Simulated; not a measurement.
A trial structure of MgZnC6N6 was built thus: cyanide-bridged rock-salt net of two metals, 0 guest cations a cell (Fm-3m, No. 225). The dimensions are guesses.

```yaml
crystal:
  lattice:
    - [0.00000, 5.16200, 5.16200]
    - [5.16200, 0.00000, 5.16200]
    - [5.16200, 5.16200, 0.00000]
  atoms:
    - { symbol: Mg, position: [0.50000, 0.50000, 0.50000] }
    - { symbol: Zn, position: [0.00000, 0.00000, 0.00000] }
    - { symbol: C, position: [0.81432, 0.18568, 0.18568] }
    - { symbol: C, position: [0.18568, 0.81432, 0.18568] }
    - { symbol: C, position: [0.18568, 0.18568, 0.81432] }
    - { symbol: C, position: [0.18568, 0.81432, 0.81432] }
    - { symbol: C, position: [0.81432, 0.18568, 0.81432] }
    - { symbol: C, position: [0.81432, 0.81432, 0.18568] }
    - { symbol: N, position: [0.70099, 0.29901, 0.29901] }
    - { symbol: N, position: [0.29901, 0.70099, 0.29901] }
    - { symbol: N, position: [0.29901, 0.29901, 0.70099] }
    - { symbol: N, position: [0.29901, 0.70099, 0.70099] }
    - { symbol: N, position: [0.70099, 0.29901, 0.70099] }
    - { symbol: N, position: [0.70099, 0.70099, 0.29901] }
```

Level of theory: DFT PBE, scalar-relativistic, plane waves, PAW. Cutoff 420 eV, Gaussian smearing, Γ-centred meshes. Cell and atoms relax first on a coarse mesh and then on a converged one. In between, the cell is made exact in the group found at 0.06 Å. The steps can't lower the symmetry of their start. Collinear spin is switched on along the way, since trial moments persisted in a coarse test.

A guess keeps its type if space group and coordination stay and the shape of the cell changes little (axis ratios within about 15 %, angles within 6°); the volume may change.

Question: Does it keep its structure type, or change into something else?

Answer: It keeps its type. The symmetry stays Fm-3m (No. 225). The volume per atom grows by 14.9 %, from 19.6 to 22.6 Å³. The shortest distance goes from 1.17 Å (C–N) to 1.16 Å (C–N). Counting neighbours within 15 % of an atom's shortest distance, the start has C 1, Mg 6, N 1, Zn 6 and the end C 1, Mg 6, N 1, Zn 6.

Energies over the elements count from the elements' standard structures at the same level (N₂ as a molecule), with no fitted energy shifts.

Question: At what energy does it end?

Answer: +0.541 eV/atom. The separate elements lie lower, so it is unstable against them.

The last run used collinear spin, a 6×6×6 mesh for its 14-atom cell and Gaussian smearing of 0.02 eV. The reference form of C is held partly by dispersion forces, which this level lacks. The magnetic state reached may not be the lowest. A structure relaxed within its symmetry needn't be a true minimum.

Wall time of the runs with 14 atoms in the input, where recorded: PBE single point, 17 s; PBE cell relaxation (2 runs), 98 s to 1.7 min each. They ran on one thread of Intel Xeon Platinum 8488C (Sapphire Rapids). Launch command: `dft run input.yaml --threads 1 --pin off --max-ram 2560MiB --backend cpu --events-out ev --progress --plain --runs-dir out`. This isn't a like-for-like benchmark. The hosts were shared, and the program was a development build.
